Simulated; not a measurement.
Theory: DFT PBE, scalar-relativistic, plane waves, PAW. All cells share a 420 eV cutoff and Γ-centred k meshes spaced at most about 0.3 Å⁻¹ (about 0.25 or finer for metals, 2π included). No spin polarisation in the final relaxations.

These are static total energies at zero pressure.

Two relaxed structures of ZnCd2O3:

A.

```
CELL_PARAMETERS angstrom
-1.74082 1.74082 7.53062
1.74082 -1.74082 7.53062
1.74082 1.74082 -7.53062
ATOMIC_POSITIONS crystal
Zn 0.00000 0.00000 0.00000
Cd 0.65927 0.65927 0.00000
Cd 0.34073 0.34073 0.00000
O 0.43171 0.93171 0.50000
O 0.06829 0.56829 0.50000
O 0.75000 0.25000 0.50000
```

B.

```
CELL_PARAMETERS angstrom
3.48343 0.00000 0.00000
-1.74172 3.01674 0.00000
0.00000 0.00000 8.72212
ATOMIC_POSITIONS crystal
Zn 0.66667 0.33333 0.33458
Cd 0.00000 0.00000 0.01422
Cd 0.33333 0.66667 0.66008
O 0.33333 0.66667 0.91230
O 0.66667 0.33333 0.55969
O 0.00000 0.00000 0.26913
```

Task: Which would you expect to be lower, and how large is the difference?

Result: A is lower, by 22 meV/atom. A has Zn and Cd ordered on zinc blende sites, space group I-4m2 (No. 119), 15.2 Å³/atom and no gap on its mesh; B has Zn and Cd ordered on zinc blende sites, space group P3m1 (No. 156), 15.3 Å³/atom and no gap. In A, Zn has 4 O at 2.02 Å; Cd has 4 O at 2.21–2.22 Å; O on a site of symmetry 2mm is surrounded by 2 Zn at 2.02 Å and 2 Cd at 2.22 Å; 1 more site not described. In B, Zn has 1 O at 1.96 Å and 3 O at 2.09 Å; Cd on its first site has 4 O at 2.20–2.22 Å; around O on its first site lie 4 Cd at 2.20 Å; 3 more sites not described. Both come from invented guesses.

The zero gap of I-4m2, P3m1 may come from the functional, which often closes small gaps. Cells relaxed within their symmetry can be saddle points.

Run times: of two of the runs behind this (PBE cell relaxation; inputs of 6 atoms), the shorter needed 4.5 min of wall time and the longer 18 min, on one thread of Intel Xeon at 2.5 GHz (Skylake/Cascade Lake). Launch command: `dft run input.yaml --threads 1 --pin off --max-ram 2560MiB --backend cpu --events-out ev --progress --plain --runs-dir out`. The hosts were shared with other jobs. The program was a development build.
